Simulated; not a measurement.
**EuZnGe (P6_3/mmc): equation of state with a fit**

Where is the equilibrium volume of EuZnGe (P6_3/mmc), and how stiff is it? A script is to give an equation of state with a fit; the system is EuZnGe (P6_3/mmc).

Computed with an electronic-structure code through its Python package. Level of theory: DFT PBEsol, plane waves, PAW.

### 1 Starting point

The structure is hexagonal, space group P6_3/mmc (No. 194). Conventional cell: a = 4.280 Å, b = 4.280 Å, c = 8.662 Å, α = 90.00°, β = 90.00°, γ = 120.00°. Around Eu (site symmetry -3m) lie 6 Zn at 3.29 Å and 6 Ge at 3.29 Å. Zn (site symmetry -6m2) has 3 Ge at 2.47 Å as nearest neighbours. Ge (site symmetry -6m2) has 3 Zn at 2.47 Å as nearest neighbours.

No structure file is read: the coordinates are typed or built in the script.

### 2 The script

File run_eos.py:

```python
# -*- coding: utf-8 -*-
import warnings

import dft as az
from ase.eos import EquationOfState
from ase.units import GPa
import numpy as np

params = {
    "mixing_beta": 0.6,
    "functional": "pbesol",
    "smearing": "Fermi-Dirac",
    "kmesh": (7, 7, 3),
}

VECTORS = np.array([
    [4.280108, 0.0, 0.0],
    [-2.140054, 3.706682, 0.0],
    [0.0, 0.0, 8.662321],
])
SITES = [
    ("Eu", [0.0, 0.0, 0.5], 9.1),
    ("Eu", [0.0, 0.0, 0.0], 9.1),
    ("Zn", [2 / 3, 1 / 3, 0.75], 0.0),
    ("Zn", [1 / 3, 2 / 3, 0.25], 0.0),
    ("Ge", [2 / 3, 1 / 3, 0.25], 0.0),
    ("Ge", [1 / 3, 2 / 3, 0.75], 0.0),
]


def on_lattice(cell):
    crystal = az.Crystal(lattice=az.Lattice.of(cell))
    for symbol, position, moment in SITES:
        crystal = crystal.atom(symbol, position, moment=moment or None)
    return crystal

warnings.simplefilter("ignore", az.DeckWarning)

volumes, energies, pressures = [], [], []
for scale in np.linspace(0.92, 1.08, 7):
    cell = VECTORS * scale ** (1 / 3)
    calc = (
        on_lattice(cell).calculation()
        .basis(31 * az.Ry, xc_grid=3)
        .mixing("msr1", ndim=8, beta=params["mixing_beta"])
        .accuracy("medium")
        .functional(params["functional"])
        .spin(az.SpinTreatment.COLLINEAR)
        .occupations(params["smearing"])
        .kpoints(*params["kmesh"])
        .stress()
    )
    report = calc.run().report
    volumes.append(abs(np.linalg.det(cell)) / len(SITES))
    energies.append(report["free_energy_ev"] / len(SITES))
    pressures.append(np.trace(report["stress_gpa"]) / 3)
    print(f"V = {volumes[-1]:8.4f} A^3/atom  F = {energies[-1]:.5f} eV/atom  P = {pressures[-1]:8.3f} GPa")

eos = EquationOfState(volumes, energies, eos="murnaghan")
v0, e0, bulk = eos.fit()
print(f"V0 = {v0:.4f} A^3/atom, E0 = {e0:.5f} eV/atom, B = {bulk / GPa:.1f} GPa")
```

### 3 What the engine is handed

The package turns the script's settings into the engine's input (first run):

```yaml
crystal:
  lattice:
    - [4.162785215809936, 0.0, 0.0]
    - [-2.081392607904968, 3.6050774955465617, 0.0]
    - [0.0, 0.0, 8.424876613720947]
  atoms:
    - { symbol: Eu, position: [0.0, 0.0, 0.5], spin: 9.1 }
    - { symbol: Eu, position: [0.0, 0.0, 0.0], spin: 9.1 }
    - { symbol: Zn, position: [0.6666666666666666, 0.3333333333333333, 0.75] }
    - { symbol: Zn, position: [0.3333333333333333, 0.6666666666666666, 0.25] }
    - { symbol: Ge, position: [0.6666666666666666, 0.3333333333333333, 0.25] }
    - { symbol: Ge, position: [0.3333333333333333, 0.6666666666666666, 0.75] }
accuracy: medium
basis:
  ecutwfc: 421.77648681281397
  xc_grid: 3
kpoints:
  mp_grid:
    grid: [7, 7, 3]
hamiltonian:
  xc: pbesol
magnetization:
  spin_polarized: true
scf:
  mixing:
    algorithm: msr1
    beta: 0.6
    ndim: 8
  occupations:
    method: fermi_dirac
output:
  stress: true
```

### 4 Running it

Run with:

```
$ python run_eos.py
```

The program printed:

```text
V =  21.0722 A^3/atom  F = -5400.23972 eV/atom  P =    2.284 GPa
V =  21.6830 A^3/atom  F = -5400.24455 eV/atom  P =    0.304 GPa
V =  22.2938 A^3/atom  F = -5400.24241 eV/atom  P =   -1.386 GPa
V =  22.9046 A^3/atom  F = -5400.23430 eV/atom  P =   -2.829 GPa
V =  23.5154 A^3/atom  F = -5400.22110 eV/atom  P =   -4.058 GPa
V =  24.1262 A^3/atom  F = -5400.20358 eV/atom  P =   -5.103 GPa
V =  24.7370 A^3/atom  F = -5400.18239 eV/atom  P =   -5.990 GPa
V0 = 21.7845 A^3/atom, E0 = -5400.24466 eV/atom, B = 63.8 GPa
```

Wall time 3.5 min (1 thread of Arm Neoverse V1, shared host); peak memory 0.73 GiB.

### 5 What changed from run to run

The engine's inputs for some of the other runs:

Run 4, against run 1:

```diff
@@ -3,3 +3,3 @@
-    - [4.162785215809936, 0.0, 0.0]
-    - [-2.081392607904968, 3.6050774955465617, 0.0]
-    - [0.0, 0.0, 8.424876613720947]
+    - [4.280108, 0.0, 0.0]
+    - [-2.140054, 3.706682, 0.0]
+    - [0.0, 0.0, 8.662321]
```

Run 5, against run 1:

```diff
@@ -3,3 +3,3 @@
-    - [4.162785215809936, 0.0, 0.0]
-    - [-2.081392607904968, 3.6050774955465617, 0.0]
-    - [0.0, 0.0, 8.424876613720947]
+    - [4.317820145804091, 0.0, 0.0]
+    - [-2.1589100729020454, 3.7393416740160292, 0.0]
+    - [0.0, 0.0, 8.738644941487888]
```

Run 6, against run 1:

```diff
@@ -3,3 +3,3 @@
-    - [4.162785215809936, 0.0, 0.0]
-    - [-2.081392607904968, 3.6050774955465617, 0.0]
-    - [0.0, 0.0, 8.424876613720947]
+    - [4.354884792579825, 0.0, 0.0]
+    - [-2.1774423962899125, 3.7714405974637484, 0.0]
+    - [0.0, 0.0, 8.813658438372316]
```

### 6 What each run gave

One row for each of the 7 runs:

| run | volume (Å³/atom) | energy from run 2 (meV/atom) | pressure (GPa) | moment (μB/cell) | SCF cycles | CPU time (s) |
| --- | --- | --- | --- | --- | --- | --- |
| 1 | 21.072 | 4.83 | 2.28 | 14.00 | 13 | 27 |
| 2 | 21.683 | 0.00 | 0.30 | 14.01 | 14 | 29 |
| 3 | 22.294 | 2.14 | -1.39 | 14.01 | 13 | 28 |
| 4 | 22.905 | 10.25 | -2.83 | 14.02 | 13 | 28 |
| 5 | 23.515 | 23.46 | -4.06 | 14.02 | 13 | 31 |
| 6 | 24.126 | 40.97 | -5.10 | 14.03 | 13 | 32 |
| 7 | 24.737 | 62.16 | -5.99 | 14.03 | 14 | 34 |

Energies are free energies F = E - TS of the smeared occupations. 

### 7 Summary of results

```
                      quantity           value
                 runs compared               7
               range of energy  62.16 meV/atom
lowest point, volume (Å³/atom)          21.683
      equilibrium volume (fit)   21.79 Å³/atom
            bulk modulus (fit)          64 GPa
```

What this shows: A third-order Birch-Murnaghan fit through the 7 points has its minimum at 21.79 Å³ an atom, 4.9 % below the typed cell, with a bulk modulus of 64 GPa and dB/dP = 4.7. From that minimum the energy rises by 4.9 meV an atom on the compressed side and 62.3 meV on the expanded side. The window is off centre, so dB/dP is rough. What to keep in mind:
- Open f shells: without a Hubbard U, without spin-orbit coupling; the state reached hangs on the start and needn't be the lowest.
- Shape and fractional positions are held along the curve, so the bulk modulus is an upper value where they are free to relax.
- For a metal this k-point mesh is coarse: on a finer one energies can move by several to tens of meV an atom and pressures by half a GPa or more, differences at one mesh by less.
- Pressure is positive in compression.
- This cell is a computed structure, which may not be the phase found in nature.
